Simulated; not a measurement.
## TmZn: computed properties

All numbers below come from DFT PBE, scalar-relativistic, plane waves, PAW, and for the lanthanide a 4f-in-core norm-conserving potential.

Plane waves to 690 eV, a k mesh through Γ of 16×16×16 on the computed 2-atom cell and Gaussian smearing (0.10 eV); no spin polarisation.

The structure is relaxed at this level of theory with its symmetry kept, and needn't be the ground state of this composition.

```xyz
2
Lattice="3.5102 0.0000 0.0000 0.0000 3.5102 0.0000 0.0000 0.0000 3.5102" Properties=species:S:1:pos:R:3 pbc="T T T"
Tm    1.7551    1.7551    1.7551
Zn    0.0000    0.0000    0.0000
```

| Item | Value |
| --- | --- |
| Space group | Pm-3m (No. 221) |
| Volume per atom | 21.63 Å³ |
| Kohn–Sham band gap | none (metal) |
| Density of states at the Fermi level | 2.1 states/eV per cell |

Spin-orbit coupling is left out, which matters for the bands of heavy elements.

The cell was reached from a generator's guess, though it ends in a space group that the Crystallography Open Database lists for this formula.

The lanthanide is trivalent by construction, without f bands, f moments or other valences.

Wall times with 2 atoms in the input, where recorded: PBE single point, 68 s; PBE cell relaxation, 98 s. They ran on one thread of Intel Xeon at 2.5 GHz (Skylake/Cascade Lake). Each time covers all that its run computed. The hosts were shared, so the times are rough. The program was a development build.
